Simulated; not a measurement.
# LaSi2Ru3: a single point and what it writes

The system is LaSi2Ru3, a structure type of another compound, with these elements put in. Wanted, at the geometry given: gap or metal, charges, bonding, and the stress on the cell.

Method: DFT, PBE, no spin polarisation, plane waves, PAW.

**1. The system as given**

The structure is hexagonal, space group P6/mmm (No. 191). The conventional cell has a = 5.927 Å, b = 5.927 Å, c = 3.179 Å, α = 90.00°, β = 90.00°, γ = 120.00°. Si (site symmetry -6m2) has 6 Ru at 2.34 Å as nearest neighbours. Around Ru (site symmetry mmm) lie 4 Si at 2.34 Å. Around La (site symmetry 6/mmm) lie 2 La at 3.18 Å and 12 Ru at 3.36 Å and 6 Si at 3.42 Å.

As a file:

```
Si Ru La
1.0
     2.96341    5.13278    0.00000
    -2.96341    5.13278    0.00000
     0.00000    0.00000    3.17860
Si Ru La
2 3 1
Cartesian
  -0.0003 3.4220 0.0000
  -0.0003 6.8435 0.0000
  0.0000 5.1328 1.5893
  1.4817 2.5664 1.5893
  -1.4817 2.5664 1.5893
  0.0000 0.0000 0.0000
```

It is a restart: the density comes from an earlier run on this cell.

**2. The calculation**

The input, input.yaml:

```yaml
crystal:
  lattice:
    - [2.963415, 5.132783, 0.0]
    - [-2.963415, 5.132783, 0.0]
    - [0.0, 0.0, 3.1786]
  atoms:
    - { symbol: Si, position: [0.3333, 0.3334, 0.0] }
    - { symbol: Si, position: [0.6666, 0.6667, 0.0] }
    - { symbol: Ru, position: [0.5, 0.5, 0.5] }
    - { symbol: Ru, position: [0.5, 0.0, 0.5] }
    - { symbol: Ru, position: [0.0, 0.5, 0.5] }
    - { symbol: La, position: [0.0, 0.0, 0.0] }
  symmetry: { tolerance: 0.0003 }
kpoints:
  mp_grid: { grid: [7, 7, 11], shift: [0, 0, 0] }
  band_path:
    path:
      - [0.0, 0.0, 0.0]
      - [0.49999997, -1.1e-07, 0.0]
      - [0.66666655, 0.33333316, 0.0]
      - [0.0, 0.0, 0.0]
      - [0.0, 0.0, 0.5]
      - [0.49999997, -1.1e-07, 0.5]
      - [0.66666655, 0.33333316, 0.5]
      - [0.0, 0.0, 0.5]
      - [0.49999997, -1.1e-07, 0.5]
      - [0.49999997, -1.1e-07, 0.0]
      - [0.66666655, 0.33333316, 0.5]
    npoints: 6
magnetization:
  spin_polarized: false
scf:
  occupations: { method: fermi_dirac }
  lower_state_search: "off"
  max_iter: 200
hamiltonian:
  pseudopotentials: { kind: paw }
  xc: pbe
basis:
  ecutwfc: 420
  fft_grid_basis: typed
output:
  forces: true
  stress: true
  eigenvalues: true
  bader: true
  populations: true
  elf: true
  write_potential: true
  volumetric_format: npy
  dos:
    e_range: [-12, 8]
    de: 0.05
    projected: { site_lists: { La: [La], Ru: [Ru], Si: [Si] } }
checkpoint:
  read: saved_state
```

Log:

```text
Warning: the atoms were moved onto the symmetric positions of the space group found under crystal.symmetry.tolerance 3.0e-4 (fractional; no operation is sought that the atoms, as they stand in a round, miss by more than twice it, and no atom is moved by as much as it), and the run uses the moved positions. Before a round's move an operation carried an atom to 4.94e-4 Å from where it should land, the largest such distance. Atom 0 (counting from 0) moved farthest, by 3.42e-4 Å; the longest move in fractions of the cell, of whichever atom, is 0.24 of the tolerance, in 1 round. To run the atoms as typed, lower crystal.symmetry.tolerance until the operations that they miss are no longer found, or set crystal.symmetry.detect: false (a key that needs symmetry detection or time reversal refuses this as the deck is read). The positions used, in the order of the run's atom list: position: [0.3333333333333333, 0.3333333333333333, 0.0]; position: [0.6666666666666666, 0.6666666666666666, 0.0]; position: [0.5, 0.5, 0.5]; position: [0.5, 2.810116505810867e-17, 0.5]; position: [4.62479989200848e-18, 0.5, 0.5]; position: [2.3130775723620434e-17, 6.511989298491061e-18, 0.0]; The lattice was moved too: crystal.lattice misses the space group found at crystal.symmetry.tolerance 3.0e-4 in a digit that the deck types, which is why this is a warning: making the lattice exact moves one of its numbers by a whole unit of that number's last typed decimal, or more. The operation that it misses by the most changes a squared length by the fraction 7.91e-7. The run uses the lattice that is a stretch of the typed one, with no rotation, onto the one that keeps every operation to a double's rounding (on a very oblique basis the stretch itself rounds by more); the deck's lattice vector that moved farthest moved by 1.35e-6 Å. To run the lattice as typed, set crystal.symmetry.tolerance under 7.90e-7, the least fraction by which an operation that the lattice misses changes a squared length (the same key also sets how far an atom may lie from its image, so lowering it can lose operations that the atoms keep only within it), or set crystal.symmetry.detect: false, as for the atoms. crystal.lattice made exact, in Å and degrees: [[2.9634143233710444, 5.132784171955996, 0.0], [-2.9634143233710444, 5.132784171955996, 0.0], [0.0, 0.0, 3.1786]]. Pasted over the deck's crystal.lattice, beside positions in fractional coordinates, it runs the same cell (given as lengths and angles, that cell in the form's own orientation, a rigid turn of the misfit's size from the one run here, for which a checkpoint.post_process_only pass over this run's state can be refused: where this run relaxes nothing, give such a pass this deck's own crystal.lattice, as typed; behind a relaxation, as crystal.lattice, the state's own cell, identity.cell in its checkpoint.json), and a matrix so pasted ends this notice, except on a very skew basis of the lattice, where the rounding of the pasted numbers themselves can read as a misfit: the cell is then moved again, and that move is told again. The lattice as run is in this notice's lattice.as_run_ang field (Run.prep()["deck_notices"] in Python, the deck_notice line of an events file, deck_notices of dft run --dry-run=json, or deck_notices in record.json in the deck's checkpoint.write directory).
Warning: checkpoint.read: basis.xc_grid differs: saved 1, current 2 (points along each axis for each point of the dense box; where the key is left out runs that use forces, runs that use the stress, dielectric runs by a finite field, finite-displacement phonons, runs of phonons.displacement_patterns under a GGA or a meta-GGA, phonons by method: dfpt, dielectric runs by the response, runs on support functions, runs on PAW files under a meta-GGA or a hybrid on one, runs at kind: all_electron or under a hybrid on a GGA, runs under a text's formulas of a gradient, and runs on PAW files that evaluate rPW86 or Becke's exchange or LYP's correlation can take a finer level, which can go by the root key accuracy; a number is taken as typed: the saved number, typed, holds this deck to the state's level, where the deck is accepted there); the SCF iterates at this deck's level from the saved density; a trajectory continued from that state goes on on another energy surface; basis.xc_grid: 1, typed and accepted, keeps it on the saved one
Warning: RAYON_NUM_THREADS=1 ignored (pool sized by the plan → 1); use --threads N
La: projections on atomic orbitals take those of the free atom [Kr 4d10] 4f0 5s2 5p6 5d1 6s2, of charge +0.00 (hamiltonian.pseudopotentials.projection_atoms); the dataset's partial waves leave at most 1.9e-5 of an orbital's norm unspanned inside its sphere
Engine: dft, aarch64-unknown-linux-gnu
Pseudopotentials: kind: paw
Pseudopotential: Si, paw, valence charge 4, recommended cutoff 420 eV (normal), Si.paw
Pseudopotential: Ru, paw, valence charge 16, recommended cutoff 420 eV (normal), Ru.paw
Pseudopotential: La, paw, valence charge 11, recommended cutoff 420 eV (normal), La.paw
Functional definition: PBE
  parameter kappa = 0.804
  parameter beta = 0.06672455060314922
  exchange = pbe_x(kappa = kappa, mu = beta*pi^2/3)
  correlation = pbe_c(beta = beta)
Crystal: 6 atoms, lattice volume = 96.697 Å³
Basis set: ecut = 420 eV, 1919 PW (Γ), exchange–correlation on 80×80×48 points (8 copies of the dense FFT grid, shifted against one another)
Bands: 41, of which v1, the nominal top of the filled ones, is band 34 counted from 1 (33 counted from 0)
Symmetry: 24 space group operations
Space group: P6/mmm (ITA 191), of the structure as read, at distance tolerance 1.4e-3 Å
k-points: 48 of 539
Non-local potential: Si, projectors of the file, l = 0: 2, l = 1: 2, l = 2: 2
Non-local potential: Ru, projectors of the file, l = 0: 3, l = 1: 2, l = 2: 2, l = 3: 1
Non-local potential: La, projectors of the file, l = 0: 3, l = 1: 2, l = 2: 2, l = 3: 3
PAW form: soft (Blöchl's): semilocal exchange-correlation on the pseudo side does not see the compensation charge
PAW one-centre angular grid: Si, 110 points (default); XC on 64 Gauss nodes
PAW one-centre angular grid: Ru, 590 points (default); XC on 64 Gauss nodes
PAW one-centre angular grid: La, 590 points (default); XC on 64 Gauss nodes
Initial density: read from a saved state, or passed on in memory by an earlier SCF of this step, an earlier step, the calling program or the single point that the run made first
Initial wavefunctions: pseudopotential atomic-orbital guess
Functional: x = pbe(κ = 0.804, μ = 0.2195149727645171), c = pbe(β = 0.06672455060314922)
iter 1 solved again at ethr=1.14e-5 eV; its pass at ethr=3.10e-3 eV (dr2=7.62e-3 eV) is discarded
SCF iter   1: F=—  HF=-25161.343207 eV  |F-HF|=—  |Δ(HF+E_count)|=         —  Δρ=2.32e-3  dr2=9.46e-3  ethr=1.14e-5  ⟨swp⟩=2.3  Hψ=10858  notcnv=0
preconditioner: auto → Kerker (q_TF=auto, 2.566 Å⁻¹)  [metal: Δε(μ)=0.016 eV  Ē_g=7.070 eV  σ=0.100 eV  W_gap=0.04  n_scr=32 (ndim 8)  ℏωp=24.2 eV  f_vac=0.000  D(μ)=2.19/eV (n_scr^D=8)]
SCF iter   2: F=—  HF=-25161.342261 eV  |F-HF|=—  |Δ(HF+E_count)|=   9.46e-4  Δρ=8.59e-4  dr2=1.25e-3  ethr=1.14e-5  ⟨swp⟩=1.6  Hψ=2191  notcnv=0
SCF iter   3: F=—  HF=-25161.342148 eV  |F-HF|=—  |Δ(HF+E_count)|=   1.12e-4  Δρ=1.95e-4  dr2=5.32e-5  ethr=1.86e-6  ⟨swp⟩=2.1  Hψ=2312  notcnv=0
SCF iter   4: F=—  HF=-25161.342103 eV  |F-HF|=—  |Δ(HF+E_count)|=   4.53e-5  Δρ=3.39e-5  dr2=2.16e-6  ethr=7.94e-8  ⟨swp⟩=2.0  Hψ=3480  notcnv=0
SCF iter   5: F=—  HF=-25161.342103 eV  |F-HF|=—  |Δ(HF+E_count)|=   3.02e-7  Δρ=9.35e-6  dr2=1.20e-7  ethr=3.23e-9  ⟨swp⟩=2.0  Hψ=3094  notcnv=0
SCF iter   6: F=-25161.342103 eV  HF=-25161.342103 eV  |F-HF|=4.31e-9  |Δ(HF+E_count)|=   1.40e-8  Δρ=2.22e-6  dr2=6.52e-9  ethr=1.49e-10  ⟨swp⟩=10.0  Hψ=14073  notcnv=0
SCF 1 converged in 6 iterations: F = -25161.342103 eV  dr2 = 6.52e-9
NSCF: frozen V_eff on 61 k-points
SCF converged after 6 iterations
Free energy (F): -25161.342103 eV
Harris-Foulkes:  -25161.342103 eV  (|F-HF|=4.31e-9)
Internal energy: -25161.268234 eV  (E = F + TS)
E sigma→0 (E₀):  -25161.305168 eV
Entropy (-TS):   -0.073869 eV (-12.312 meV/atom)
Fermi energy:    16.895035 eV
--- Per-component energies (eV) ---
  E_band       = -338.644803
  E_kinetic    = 1839.485396
  E_local      = -5788.646104  (includes V_loc(G=0)·N_el)
  E_nonlocal   = 1182.348476
  E_hartree    = 2068.315254
  E_xc         = -829.687013
  E_vxc        = -969.751749  (∫ρ·V_xc dr)
  E_paw        = -16828.032164  (= ΣΔE_a)
  E_vpaw       = -738.704577  (= ΣTr[D̂ρ^β])
  E_aug_tail   = -0.000510  (compensation charges beyond the density's cutoff)
  E_ewald      = -6805.051568
  E_smearing   = -0.073869  (= −TS)
  E_closure    = 0.000000  (closes the sum)
  Σ components = -25161.342103   (vs F -25161.342103, Δ=0.00e0)
--- Forces (eV/Å), atoms counted from 1 ---
  atom   1  Si    -0.00000000     0.00000000    -0.00000000
  atom   2  Si     0.00000000     0.00000000     0.00000000
  atom   3  Ru    -0.00000000    -0.00000000     0.00000000
  atom   4  Ru    -0.00000000     0.00000000    -0.00000000
  atom   5  Ru     0.00000000     0.00000000     0.00000000
  atom   6  La    -0.00000000     0.00000000     0.00000000
  max |Σ_I F_I| component: 2.73e-29 eV/Å
--- Stress (GPa, compression-positive) ---
        7.438154      -0.000000       0.000000
        0.000000       7.438154      -0.000000
        0.000000      -0.000000      15.042385
  P = ⅓ Tr σ = 9.9729 GPa (99.729 kbar)
--- Band table (eV; the first three rows and the last of 48) ---
  k-point 0: bands = ["-55.2880", "-55.2603", "-55.2603", "-25.7825", "-25.5082", "-25.5082", "-25.4437", "-25.4093", "-25.4093", "-24.9952", "-24.9952", "-24.8994", "-15.3943", "0.8971", "0.8971", "2.0388", "5.9614", "9.6426", "10.8873", "10.8873", "12.0141", "12.2813", "13.5140", "13.5140", "13.6527", "14.8114", "14.8114", "15.8814", "15.8814", "16.2032", "16.2032", "16.2641", "16.2641", "16.9242", "17.4569", "17.9840", "19.0066", "19.0066", "19.0782", "19.0782", "19.2098"]
  k-point 1: bands = ["-55.2874", "-55.2598", "-55.2598", "-25.7808", "-25.5074", "-25.5074", "-25.4538", "-25.4183", "-25.4183", "-24.9943", "-24.9943", "-24.8987", "-15.3659", "0.9237", "0.9237", "1.7889", "6.1035", "9.4267", "11.0513", "11.0513", "12.0077", "12.5284", "13.5867", "13.5867", "13.8161", "14.3537", "14.3537", "15.9067", "15.9067", "16.1258", "16.1258", "16.6499", "16.6499", "16.8006", "17.7738", "17.9895", "18.9211", "19.0086", "19.0086", "19.0345", "19.0345"]
  k-point 2: bands = ["-55.2857", "-55.2583", "-55.2583", "-25.7762", "-25.5053", "-25.5053", "-25.4806", "-25.4425", "-25.4425", "-24.9920", "-24.9920", "-24.8968", "-15.2885", "0.9964", "0.9964", "1.1704", "6.5182", "8.9686", "11.5214", "11.5214", "11.9282", "13.0764", "13.6393", "13.6393", "13.7953", "13.7953", "14.1723", "15.8152", "15.8152", "15.9766", "15.9766", "16.5006", "17.0953", "17.0953", "18.0042", "18.2593", "18.5412", "18.8805", "18.8805", "19.1404", "19.1404"]
  k-point 47: bands = ["-55.2695", "-55.2646", "-55.2537", "-25.6526", "-25.6025", "-25.5475", "-25.5389", "-25.5199", "-25.4880", "-24.9958", "-24.9508", "-24.9318", "-15.0248", "-0.4705", "1.2508", "1.2513", "8.4791", "8.7861", "10.9105", "11.6096", "12.4515", "12.9303", "13.4861", "13.6282", "13.9537", "14.1049", "14.4222", "15.3386", "15.4533", "15.5172", "16.1079", "16.2233", "16.5682", "17.0001", "17.5132", "17.5867", "18.5519", "19.0788", "19.3360", "19.5742", "19.7207"]
--- Löwdin populations: 6 sites ---
  site symbol       q [e]
     0     Si      3.8632
     1     Si      3.8632
     2     Ru     16.0185
     3     Ru     16.0185
     4     Ru     16.0185
     5     La     10.8011
  spilling = 0.006224 (of n_electrons = 67.000000)
--- Bader charges: 6 sites ---
  site symbol  charge [e]  shift [e]
     0     Si      0.7060     0.0204
     1     Si      0.7060     0.0204
     2     Ru     -0.9378     0.0136
     3     Ru     -0.9377     0.0136
     4     Ru     -0.9377     0.0136
     5     La      1.4013     0.0000
  estimated error of the sums over rays = 8.2e-4 e
```

Run time: 56 s. Hardware: 1 thread, shared host; peak memory 0.46 GiB.

**3. Forces and stress**

All forces vanish by the symmetry of the sites.

Principal stresses (compression positive): 7.44, 7.44, 15.04 GPa; their mean, the pressure, is 9.97 GPa.

**4. Band structure**

Levels near the Fermi level at the path's corners (eV):

```tsv
point	band 32	band 33	band 34	band 35	band 36	band 37
Γ	-0.63	-0.63	0.03	0.56	1.09	2.11
M	-0.85	-0.66	-0.24	0.17	1.74	1.96
K	-0.81	-0.60	-0.60	0.18	1.84	1.84
Γ	-0.63	-0.63	0.03	0.56	1.09	2.11
A	-0.71	-0.65	-0.65	0.56	0.56	0.62
L	-0.86	-0.10	0.50	0.56	0.75	1.59
H	-0.59	-0.11	0.05	0.54	0.54	1.47
A	-0.71	-0.65	-0.65	0.56	0.56	0.62
L	-0.86	-0.10	0.50	0.56	0.75	1.59
M	-0.85	-0.66	-0.24	0.17	1.74	1.96
H	-0.59	-0.11	0.05	0.54	0.54	1.47
```

The same bands between the corners:

```
distance (1/Å)  band 34  band 35
          0.00     0.03     0.56
          0.20    -0.05     0.47
          0.41    -0.19     0.26
          0.61    -0.24     0.17
          0.73    -0.30     0.18
          0.85    -0.45     0.18
          0.97    -0.60     0.18
          1.20    -0.32     0.22
          1.44    -0.07     0.43
          1.67     0.03     0.56
          2.00     0.17     1.11
          2.33    -0.24     0.62
          2.66    -0.65     0.56
          2.86     0.09     0.55
          3.07     0.46     0.55
          3.27     0.50     0.56
          3.39     0.46     0.50
          3.51     0.11     0.52
          3.63     0.05     0.54
          3.86     0.16     0.51
          4.10     0.06     0.53
          4.33    -0.65     0.56
          4.54     0.09     0.55
          4.74     0.46     0.55
          4.94     0.50     0.56
          5.27     1.06     1.10
          5.60    -0.37     1.29
          5.93    -0.24     0.17
          6.28    -0.41     1.29
          6.63     0.10     1.37
          6.98     0.05     0.54
```

**5. Density of states**

Counts of states in windows (eV from the Fermi level; tetrahedra), total and projected:

```tsv
from	to	total	La d	Ru d	Si s	Si p
-8.0	-7.0	0.31	0.01	0.06	0.19	0.02
-7.0	-6.0	0.39	0.01	0.16	0.04	0.14
-6.0	-5.0	1.93	0.07	0.85	0.07	0.71
-5.0	-4.0	4.80	0.13	2.85	0.07	1.41
-4.0	-3.0	4.81	0.17	3.12	0.06	1.24
-3.0	-2.0	6.17	0.47	4.62	0.04	0.55
-2.0	-1.0	6.86	0.68	5.33	0.04	0.34
-1.0	0.0	6.01	0.38	4.83	0.02	0.36
0.0	1.0	2.45	0.63	1.22	0.03	0.25
```

The bands computed are complete only to about 2.1 eV above the Fermi level.

**6. How the electrons are shared**

Gathered by element (positive charge: electrons given up): Löwdin charges also hold the electrons that the projection spills.

```tsv
element	atoms	Bader charge (e)	Bader volume (Å³)	Löwdin charge (e)
Si	2	+0.71	10.3	+0.14
Ru	3	-0.94	18.5	-0.02
La	1	+1.40	20.5	+0.20
```

Löwdin charges rest on a small set of atomic orbitals that misses 0.6 % of the electrons, so they need not add up to the cell's charge and can differ from Bader's even in sign.

**7. Fields in real space**

Maps in the plane spanned by b and c at height 0.000 along a (axes of the input's cell), one cell: b runs left to right (18 points from zero), c bottom to top (10 points), 90° apart. Near the nuclei they are pseudo-fields.

Valence density. Ten steps from '0' (0.11 e/Å³) to '9' (10.10 e/Å³), finer at the low end (step k begins (100^(k/10) - 1)/99 of the way up):
```
565410012221001456
655310123432101355
443101257775210134
210001379997310001
000001479997410000
210001379997310001
443101257775210134
655310123432101355
565410012221001456
556410011211001465
```

ELF. Ten even steps from '0' (0.00) to '9' (0.83):
```
159821333233312895
999612322222321699
996223356665332269
321133478687433112
000233476167433200
321133478687433112
996223356665332269
999612322222321699
159821333233312895
029921344544312992
```

Atoms within 0.2 Å of the plane, in fractions of b and c: Ru at (0.50, 0.50), La at (0.00, 0.00).

Along short contacts, where the density is least:

```tsv
contact	length (Å)	minimum at (fraction)	density (e/Å³)	ELF
Si1–Ru3	2.335	none clear	–	–
La6–La6	3.179	0.50	0.125	0.03
La6–Ru3	3.363	0.50	0.154	0.17
La6–Si1	3.421	0.47	0.122	0.08
```

```
fraction  Si1–Ru3  La6–La6  La6–Ru3  La6–Si1
     0.2    0.277     1.69     1.62      1.6
     0.3    0.459    0.918    0.766    0.693
     0.4     0.52    0.267    0.232    0.187
     0.5    0.592    0.125    0.154    0.122
     0.6     1.07    0.267     0.24    0.177
     0.7     3.25    0.918      0.7      0.3
     0.8     7.11     1.69     3.77    0.358
```

(Smooth valence density in e/Å³ at fractions of each contact.)

**8. Outcome**

| quantity | value |
| --- | --- |
| largest force | 0.000 eV/Å |
| pressure | 10.0 GPa |
| formation energy (elements from separate runs) | -0.59 eV/atom |
| character | metal |
| density of states, mean within 0.25 eV of the Fermi level | 2 per eV per cell |
| Bader charges | Si +0.71, Ru -0.94, La +1.40 e |

The cell is metallic; within 0.25 eV of the Fermi level the density of states averages 2 per eV per cell, mostly Ru d (49 %) and La d (25 %). By Bader's partition La gives up most (+1.40 e) and Ru takes most (-0.94 e). At 10.0 GPa the cell is compressed and would expand, and unequal principal stresses would change its shape. Against the elements' reference phases (Si diamond, Ru hcp, La dhcp; separate runs with the same functional) the formation energy is -0.59 eV per atom, so it holds against falling apart into elements.
